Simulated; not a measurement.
# An As vacancy next to an As vacancy in zincblende InAs, 62 atoms, charge +2

The calculation used DFT, PBEsol, PAW, plane waves.

Command:

```sh
dft run in.yaml --threads 8 --pin off --max-ram 118750MiB --runs-dir r --events-out ev --progress --plain --backend cuda --devices 0,
```

The input less its lattice and atoms:

```yaml
crystal:
  symmetry: { detect: false }
kpoints:
  mp_grid: { grid: [1, 1, 1], shift: [0.25, 0.25, 0.25] }
hamiltonian:
  xc: pbesol
total_charge: 2
scf:
  occupations: { method: fermi_dirac, width: 0.01 }
relax:
  f_tol: 0.03
  max_steps: 80
  escape_saddle: false
  adjacent_minimum: "off"
output:
  forces: true
  eigenvalues: true
  populations: true
  charged_corrections: { epsilon: 15.1 }
```

Start:

```xyz
62
Lattice="12.1747 0.0000 0.0000 0.0000 12.1747 0.0000 0.0000 0.0000 12.1747" Properties=species:S:1:pos:R:3 pbc="T T T"
In   12.1640   12.1697    0.0263
In    0.0126    0.0197    6.0966
In    0.0145    6.0941    0.0150
In    0.0426    6.0932    6.0298
In    6.1129   12.1746    0.0167
In    6.0926   12.1404    6.0788
In    6.1139    6.0584    0.0386
In    6.0993    6.0748    6.1211
In    3.0517    3.0598    0.0374
In    3.0271    3.0211    6.0917
In    3.0884    9.1327   12.1640
In    3.0301    9.1143    6.1049
In    9.1295    3.0248   12.1436
In    9.1377    3.0890    6.0705
In    9.1484    9.0937    0.0132
In    9.1391    9.1194    6.0828
In    3.0438   12.1676    3.0175
In    3.0625   12.1723    9.1460
In    3.0303    6.0726    3.0841
In    3.0414    6.1137    9.1313
In    9.0830    0.0161    3.0689
In    9.1354    0.0081    9.1032
In    9.1315    6.1245    3.0299
In    9.1395    6.0506    9.1365
In   12.1543    3.0363    3.0373
In   12.1659    2.9818    9.1599
In    0.0222    9.1298    3.0315
In   12.1540    9.1050    9.1209
In    6.1052    3.0316    3.0298
In    6.0844    3.0664    9.1465
In    6.0794    9.1015    3.0557
In    6.0930    9.1288    9.1698
As    1.5133    1.5324    1.4973
As    1.5205    1.5066    7.6170
As    1.5221    7.6205    1.5162
As    1.5286    7.6683    7.6290
As    7.6104    1.5117    1.5680
As    7.6354    1.5277    7.5926
As    7.6170    7.6167    1.5028
As    4.5848    4.5863    1.5216
As    4.5672   10.6551    1.4958
As    4.5855   10.6718    7.5609
As   10.6474    4.5494    1.5061
As   10.6342    4.5726    7.5971
As   10.6505   10.6718    1.5350
As   10.6810   10.6483    7.5721
As    4.5622    1.5155    4.5545
As    4.5491    1.4869   10.6588
As    4.5473    7.6380    4.5276
As    4.5844    7.5893   10.6681
As   10.6675    1.5128    4.5753
As   10.6445    1.4968   10.6815
As   10.6882    7.5865    4.5591
As   10.6361    7.6186   10.6527
As    1.5084    4.5301    4.5358
As    1.5058    4.5518   10.6718
As    1.5007   10.6693    4.5754
As    1.5369   10.6391   10.6545
As    7.5966    4.5716    4.5722
As    7.5585    4.5852   10.6391
As    7.5736   10.6610    4.5503
As    7.6427   10.6386   10.6554
```

Steps:

```csv
step,energy less the first (eV),largest force component (eV/Å)
start,0.000,0.738
1,-0.440,0.347
2,-0.629,0.275
3,-0.765,0.126
4,-0.854,0.100
5,-0.883,0.121
6,-0.906,0.090
7,-0.916,0.048
8,-0.917,0.019
```

A structure on the way, about -0.63 eV from the start:

```xyz
62
Lattice="12.1747 0.0000 0.0000 0.0000 12.1747 0.0000 0.0000 0.0000 12.1747" Properties=species:S:1:pos:R:3 pbc="T T T"
In    0.0066   12.1671    0.0015
In   12.1744   12.1722    6.0462
In    0.0160    6.0927   12.1536
In    0.0053    6.0916    6.0907
In    6.1050    0.0079   12.1554
In    6.1012   12.1676    6.0869
In    6.1070    6.0933    0.0252
In    5.9747    5.9703    6.4731
In    3.0586    3.0527    0.0155
In    2.9540    2.9451    6.0002
In    3.0690    9.1266   12.1679
In    3.0734    9.1140    6.0445
In    9.1329    3.0593   12.1667
In    9.1146    3.0811    6.0430
In    9.1395    9.1347   12.1698
In    9.1136    9.1010    6.1246
In    3.0318    0.0075    3.0421
In    3.0693   12.1259    9.1379
In    3.0883    6.1134    3.0561
In    3.0617    6.1030    9.1125
In    9.1374   12.1621    3.0466
In    9.1178    0.0192    9.1322
In    9.1022    6.0807    3.0629
In    9.0839    6.1433    9.0585
In   12.1712    3.0253    3.0376
In   12.1339    3.0635    9.1365
In   12.1710    9.1380    3.0420
In    0.0136    9.1159    9.1455
In    6.1139    3.0904    3.0590
In    6.1002    3.0517    9.1076
In    6.0731    9.0940    3.0617
In    6.1429    9.0864    9.0671
As    1.5254    1.5244    1.5142
As    1.5166    1.5075    7.6552
As    1.5353    7.6013    1.5229
As    1.5506    7.5997    7.5752
As    7.6076    1.5334    1.5239
As    7.6000    1.5556    7.5710
As    7.6194    7.6207    1.5300
As    4.5763    4.5742    1.5279
As    4.5814   10.6576    1.5298
As    4.6014   10.6060    7.5864
As   10.6551    4.5797    1.5265
As   10.6228    4.5967    7.5821
As   10.6529   10.6500    1.5199
As   10.6473   10.6457    7.6198
As    4.6109    1.5251    4.5589
As    4.5484    1.5448   10.6196
As    4.6437    7.5295    4.6605
As    4.6328    7.5874   10.6087
As   10.6358    1.5280    4.5637
As   10.6457    1.5240   10.6540
As   10.6354    7.5973    4.5855
As   10.6277    7.5999   10.6205
As    1.5297    4.5971    4.5536
As    1.5538    4.5407   10.6120
As    1.5355   10.6418    4.5603
As    1.5295   10.6347   10.6566
As    7.5348    4.6520    4.6536
As    7.5987    4.6181   10.6012
As    7.6039   10.6157    4.5870
As    7.6138   10.6305   10.6163
```

End:

```xyz
62
Lattice="12.1747 0.0000 0.0000 0.0000 12.1747 0.0000 0.0000 0.0000 12.1747" Properties=species:S:1:pos:R:3 pbc="T T T"
In    0.0145    0.0101   12.1627
In    0.0149    0.0104    6.0687
In   12.1525    6.0895   12.1415
In   12.1263    6.0652    6.1625
In    6.0945   12.1483   12.1434
In    6.0712   12.1215    6.1614
In    6.0587    6.0527    0.0724
In    5.8077    5.8007    6.6673
In    3.0583    3.0526   12.1722
In    2.7429    2.7394    5.7893
In    3.0769    9.1631    0.0129
In    3.1188    9.1282    5.9969
In    9.1692    3.0725    0.0126
In    9.1341    3.1137    5.9977
In    9.1672    9.1619   12.1381
In    9.3627    9.3566    5.8807
In    3.0448   12.1654    3.0135
In    3.1379   12.0521    9.1021
In    3.0993    6.1366    3.0809
In    2.9490    6.3129    9.2878
In    9.1407    0.0273    3.0037
In    9.0963    0.0173    9.1600
In    9.0326    6.0859    3.0792
In    8.7909    6.4102    8.9685
In   12.1700    3.0399    3.0134
In   12.0568    3.1351    9.1010
In    0.0326    9.1361    3.0046
In    0.0208    9.0900    9.1617
In    6.1407    3.0945    3.0817
In    6.3180    2.9452    9.2895
In    6.0905    9.0275    3.0792
In    6.4100    8.7936    8.9733
As    1.5355    1.5307    1.5005
As    1.5079    1.5031    7.6937
As    1.5472    7.5870    1.4948
As    1.5494    7.6409    7.5410
As    7.5921    1.5442    1.4953
As    7.6445    1.5451    7.5415
As    7.6307    7.6257    1.4887
As    4.5429    4.5380    1.5655
As    4.6096   10.6354    1.5564
As    4.6995   10.4572    7.6428
As   10.6408    4.6056    1.5564
As   10.4596    4.6966    7.6439
As   10.6688   10.6632    1.5099
As   10.6928   10.6871    7.6654
As    4.6256    1.4744    4.5521
As    4.5491    1.5245   10.6040
As    4.6807    7.4809    4.6993
As    4.6863    7.6526   10.6706
As   10.6577    1.5280    4.5517
As   10.6526    1.5374   10.6473
As   10.6796    7.5664    4.5362
As   10.5919    7.5753   10.5837
As    1.4788    4.6220    4.5506
As    1.5307    4.5434   10.6043
As    1.5333   10.6535    4.5524
As    1.5411   10.6464   10.6486
As    7.4867    4.6750    4.6993
As    7.6594    4.6825   10.6706
As    7.5724   10.6734    4.5361
As    7.5818   10.5905   10.5846
```

Self-consistency was reached.

Time: 18 s of wall time on one NVIDIA GB300 with 8 processor threads, on a host shared with other runs; peak host memory 2.4 GiB.

(1) How much energy did the relaxation gain, and which atom moved most?

The one k point has no symmetry partners, which can distort the end along one axis.

## Answers

(1) 0.92 eV in 8 steps, from a start with small random displacements; atom 8 (In) moved 0.68 Å, the median atom 0.08 Å (drift of the whole cell removed).
